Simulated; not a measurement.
Level of theory: DFT PBE, scalar-relativistic, plane waves, PAW. Each cell gets a short relaxation within its symmetry: 420 eV, a coarse mesh through Γ, smearing of 0.2 eV, at most 16 steps to 0.08 eV/Å and 0.8 GPa. No spin polarisation. Energies are free energies per atom, good to about 0.1 eV/atom between metallic cells, end volumes are rough, and groups of ends are read at 0.1 Å.

Two trial cells of PC2, not yet relaxed:

Cell 1.

```cif
data_structure
_symmetry_space_group_name_H-M 'I4_122'
_symmetry_Int_Tables_number 98
_cell_length_a 6.9144
_cell_length_b 6.9144
_cell_length_c 4.0650
_cell_angle_alpha 90.000
_cell_angle_beta 90.000
_cell_angle_gamma 90.000
_cell_volume 194.34
loop_
_atom_site_label
_atom_site_type_symbol
_atom_site_symmetry_multiplicity
_atom_site_Wyckoff_symbol
_atom_site_fract_x
_atom_site_fract_y
_atom_site_fract_z
_atom_site_occupancy
P1 P 4 a 0.00000 0.50000 0.25000 1
C1 C 8 f 0.93829 0.75000 0.62500 1
```

Cell 2.

```cif
data_structure
_symmetry_space_group_name_H-M 'C2/m'
_symmetry_Int_Tables_number 12
_cell_length_a 4.3000
_cell_length_b 8.4000
_cell_length_c 5.1000
_cell_angle_alpha 90.000
_cell_angle_beta 95.000
_cell_angle_gamma 90.000
_cell_volume 183.51
loop_
_atom_site_label
_atom_site_type_symbol
_atom_site_symmetry_multiplicity
_atom_site_Wyckoff_symbol
_atom_site_fract_x
_atom_site_fract_y
_atom_site_fract_z
_atom_site_occupancy
P1 P 4 i 0.86000 0.00000 0.81400 1
C1 C 8 j 0.66500 0.17600 0.97000 1
```

Question: Which is lower as given, and which after relaxing?

Answer: As given, cell 2 is lower by 2.13 eV/atom. Relaxed, cell 2 is lower by 0.83 eV/atom, so the order holds. Cell 1 goes from I4_122 at 16.2 Å³/atom to I4_122 at 9.4 Å³/atom and gains 1.54 eV/atom. Cell 2 goes from C2/m at 15.3 Å³/atom to C2/m at 12.9 Å³/atom and gains 0.24 eV/atom. The closest pair in cell 1 goes from C–C at 2.10 Å to C–C at 1.50 Å. The closest pair in cell 2 goes from C–C at 1.46 Å to C–C at 1.42 Å. At the end: counting C atoms around P (those within 1.25 times the shortest such distance or 1.15 times the sum of covalent radii, 1.27 where that leaves under three), cell 1 has P 4 and cell 2 has P 2. Cell 1 holds C–C chains (shortest 1.50 Å); cell 2 holds P–P pairs (shortest 2.20 Å) and C–C chains (shortest 1.42 Å).

Weakly bound directions are ill-defined at this level, which has no dispersion term (C2/m), and this can change margins and order among such cells.

Timing: of two of the runs behind this (PBE cell relaxation; inputs of 6 atoms), the shorter needed 23 s of wall time and the longer 29 s, on one thread of Intel Xeon Platinum 8488C (Sapphire Rapids). Launch command: `dft run input.yaml --threads 1 --pin off --max-ram 2560MiB --backend cpu --events-out ev --progress --plain --runs-dir out`. The hosts were shared, so the times are rough. The program was a development build.
